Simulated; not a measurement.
**YSc5O9 (B-type sites, Cm) by several functionals**

All numbers come from a PAW code. No magnetic order and no zero-point or thermal motion; the cell was built from a prototype and may be hypothetical.

YSc5O9 on the sites of the B-type structure (relaxed group Cm), relaxed with r2SCAN. Space group Cm (No. 8), monoclinic; conventional cell a = 13.448 Å, b = 3.237 Å, c = 8.088 Å, β = 101.1°, 11.52 Å³ an atom. Y has 7 O at 2.17–2.44 Å; Sc has 7 O at 2.10–2.34 Å; Sc has 6 O at 2.05–2.26 Å; Sc has 7 O at 2.08–2.67 Å; Sc has 7 O at 2.06–2.52 Å; Sc has 6 O at 2.04–2.27 Å; O has 3 Sc at 2.10–2.26 Å and 2 Y at 2.37 Å; O has 4 Sc at 2.04–2.10 Å (further sites aren't listed).

```
CELL_PARAMETERS angstrom
6.72392 -1.61856 -0.03753
6.72392 1.61856 -0.03753
-1.51009 0.00000 7.94556
ATOMIC_POSITIONS crystal
Y 0.36456 0.36456 0.51486
Sc 0.63455 0.63455 0.48448
Sc 0.97210 0.97210 0.17846
Sc 0.30613 0.30613 0.86858
Sc 0.68938 0.68938 0.13504
Sc 0.03310 0.03310 0.81764
O 0.87545 0.87545 0.73160
O 0.17407 0.17407 0.96621
O 0.20669 0.20669 0.62249
O 0.53585 0.53585 0.66217
O 0.47145 0.47145 0.33420
O 0.50418 0.50418 0.00035
O 0.82626 0.82626 0.03647
O 0.78166 0.78166 0.37023
O 0.12456 0.12456 0.27721
```

On this one geometry the levels give:
```tsv
level	k mesh	gap (eV)	kind	edges	least direct gap (eV)
PBE	8×8×4	3.54	indirect	Γ → Y₂	3.79
PBE+SOC	8×8×4	3.54	indirect	Γ → Y₂	3.79
r2SCAN	8×8×4	4.04	indirect	Γ → Y₂	4.30
HSE06	6×6×2	5.19	indirect	Γ → Y₂	5.50
PBE0	6×6×2	5.94	indirect	Γ → Y₂	6.25
```
PBE: smearing of 0.02 eV; the others have fixed occupations.
Wave cutoffs: 420 eV, 500 eV (r2SCAN).

HSE06 gives an indirect gap of 5.19 eV, from Γ to Y₂; the least direct gap is 5.50 eV at Γ. Spin-orbit coupling changes the PBE gap by 0.00 eV, to 3.54 eV.

r2SCAN covers 30 % of the step from PBE to HSE06. Spin-orbit coupling moves the least or the direct gap by up to 0.01 eV, so it can be left out where a tenth of an eV counts. Among these functionals the gap stays indirect.

Only the levels marked +SOC include spin-orbit coupling.

The meshes of the hybrids are coarse, so their gaps aren't converged to the digits shown.

Timing: 7 timed runs behind this (inputs of 15 atoms) took 9.8 s to 2.6 min of wall time each (median 50 s), on one NVIDIA H100 GPU, with 2 threads of AMD EPYC 7R13 (Zen 3). Of these: PBE band structure, 11 s; r2SCAN single point, 11 s; r2SCAN relaxation, 50 s; PBE relaxation, 80 s; HSE06 single point, 2.5 min; PBE0 single point, 2.6 min. This isn't a like-for-like benchmark. The hosts were shared, and the program was a development build.
